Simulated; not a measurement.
# How far is this ZnCd₂Se₂S from the hull?

The calculation used DFT PBE, scalar-relativistic, plane waves, PAW. Settings: cutoff 420 eV, Γ-centred meshes spaced at most about 0.3 Å⁻¹ (2π included), Gaussian smearing. No spin polarisation.

The zero of energy is the elements' standard structures at the same level; no fitted shifts are applied.

These are static total energies at zero pressure. The reference forms of S and Se are held partly by dispersion forces, which this level lacks.

The competitors are the elements and 21 reference phases of this chemical system (from databases or known types, among them Cd2S, Cd2SeS, CdS, CdS2, CdSe, CdSe2, Zn2SeS, Zn3Cd), relaxed at the same level; other known phases may be missing.

The candidate was reached from: random cell.

```
Zn Cd Se S
1.0
     2.10043    1.21268   10.36447
    -2.10043    1.21268   10.36447
     0.00000   -2.42537   10.36447
Zn Cd Se S
1 2 2 1
Direct
  0.73555 0.73555 0.73555
  0.18190 0.18190 0.18190
  0.95825 0.95825 0.95825
  0.81539 0.81539 0.81539
  0.04451 0.04451 0.04451
  0.26409 0.26409 0.26409
```

The lowest competing mixture at this composition:

| phase | space group | source | share of atoms | ΔE_f (eV/atom) |
| --- | --- | --- | --- | --- |
| CdSe | F-43m (No. 216) | Materials Project | 0.6667 | -0.633 |
| ZnS | F-43m (No. 216) | COD | 0.3333 | -0.822 |

Question: What are the hull's energy here, the candidate's formation energy and its margin?

Answer: The hull lies at -0.696 eV/atom, the weighted sum of the last column. The candidate has -0.649 eV/atom, which is 47 meV/atom above it. The candidate matches no cell in the subsets of the Crystallography Open Database and the Materials Project at hand. That margin is within the range where metastable phases are often made. Checks: no imaginary mode on a 2×2×2 q mesh.
